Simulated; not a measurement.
**V$_{3}$Te$_{8}$Mo (P-6m2) at 2 levels of theory**

One geometry, relaxed with PBE; plane waves with PAW potentials, scalar-relativistic. Collinear spin, ending at 3.0 μB a primitive cell. Gaps are the least over mesh and band path; pressure is positive in compression.

```xyz
12
Lattice="3.5924 0.0000 0.0000 -1.7962 3.1111 0.0000 0.0000 0.0000 29.9633" Properties=species:S:1:pos:R:3 pbc="T T T"
V     0.0000    2.0741    0.0000
V     1.7962    1.0370    7.4825
V     1.7962    1.0370   22.4808
Te    0.0000    2.0741    5.7274
Te    0.0000    2.0741   20.7268
Te    1.7962    1.0370   28.2089
Te    1.7962    1.0370   13.1867
Te    0.0000    2.0741    9.2365
Te    0.0000    2.0741   24.2360
Te    1.7962    1.0370    1.7545
Te    1.7962    1.0370   16.7766
Mo    0.0000    2.0741   14.9817
```

```tsv
level	cutoff (eV)	k mesh	gap (eV)	pressure (GPa)	largest moment (μB)
PBE	420	12×12×2	0.05	0.0	1.01
```

**Question.** What comes out on the same cell with PBEsol?

**Answer.**
| level | cutoff (eV) | k mesh | gap (eV) | pressure (GPa) | largest moment (μB) |
| --- | --- | --- | --- | --- | --- |
| PBEsol | 420 | 12×12×2 | 0.01 | -3.1 | 0.99 |

Spin-orbit coupling matters for the bands of heavy elements and is left out. Moments started parallel, and an antiferromagnetic order may lie lower. The cell holds layers, chains or molecules and no dispersion correction was added, so their binding is poorly described.

It was reached by relaxing an invented guess, and it needn't be the stable form of this composition.

Time and hardware: 3 of the runs behind this (inputs of 12 atoms) needed 8 to 16 min of wall time each, on 4 threads of Arm Neoverse V2. For example: PBEsol single point, 9.6 min; PBE cell relaxation, 16 min. Launch command: `dft run input.yaml --threads 4 --pin off --max-ram 8192MiB --backend cpu --events-out ev --progress --plain --runs-dir out`. The times give a sense of scale, and aren't a controlled comparison. The hosts were shared, so the times are rough. The program was a development build.
